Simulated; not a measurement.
Method: DFT PBE, scalar-relativistic, plane waves, PAW. Cutoff 420 eV, Γ-centred 12×12×4 mesh (12-atom cell), Gaussian smearing of 0.10 eV, no spin polarisation.

Energies over the elements count from the elements' standard structures at the same level (N₂ as a molecule), with no fitted energy shifts.

Task: Give a relaxed trial structure of a hexagonal metal made of N, Ti and Zr, with a formation energy near −1.57 eV/atom and a density near 6.06 g/cm³, in a cell of 12 atoms. Its symmetry should be P6_3/mmc (No. 194).

Result: ZrTi2N3, space group P6_3/mmc (No. 194). Zr has 6 N at 2.25 Å, 6 Zr at 3.03 Å and 6 Ti at 3.20 Å; Ti has 6 N at 2.16 Å, 9 Ti at 3.03–3.08 Å and 3 Zr at 3.20 Å; around N on a site of symmetry 3m lie 3 Ti at 2.16 Å, 3 Zr at 2.25 Å and 1 N at 2.53 Å; N on a site of symmetry -3m has 6 Ti at 2.16 Å and 2 N at 2.53 Å.

```cif
data_structure
_symmetry_space_group_name_H-M 'P6_3/mmc'
_symmetry_Int_Tables_number 194
_cell_length_a 3.0298
_cell_length_b 3.0298
_cell_length_c 15.7764
_cell_angle_alpha 90.000
_cell_angle_beta 90.000
_cell_angle_gamma 120.000
_cell_volume 125.42
loop_
_atom_site_label
_atom_site_type_symbol
_atom_site_symmetry_multiplicity
_atom_site_Wyckoff_symbol
_atom_site_fract_x
_atom_site_fract_y
_atom_site_fract_z
_atom_site_occupancy
Zr1 Zr 2 d 0.33333 0.66667 0.75000 1
Ti1 Ti 4 f 0.33333 0.66667 0.08033 1
N1 N 4 e 0.00000 0.00000 0.66053 1
N2 N 2 a 0.00000 0.00000 0.00000 1
```

The volume per atom is 10.45 Å³. The density is 6.06 g/cm³. The formation energy is −1.57 eV/atom and the gap on the 12×12×4 mesh of the 12-atom cell is 0 eV (a metal).

The structure comes from a generated guess, relaxed at this level; another structure or a mixture of phases may lie lower. The answer needn't be unique; the calculation gave this one.

A structure relaxed within its symmetry needn't be a true minimum. Another cell of ZrTi2N3 relaxed alike, in I4/mmm, lies 89 meV/atom lower, so this cell isn't the stable form at this level.

Wall time of the runs, where recorded: PBE single point (12 atoms), 19 s; PBE cell relaxation (3 runs, 6 to 12 atoms), 1.7 to 3.2 min each. They ran on one thread of Intel Xeon Platinum 8488C (Sapphire Rapids). Launch command: `dft run input.yaml --threads 1 --pin off --max-ram 2560MiB --backend cpu --events-out ev --progress --plain --runs-dir out`. The times give a sense of scale, and aren't a controlled comparison. The hosts were shared with other jobs. The program was a development build.
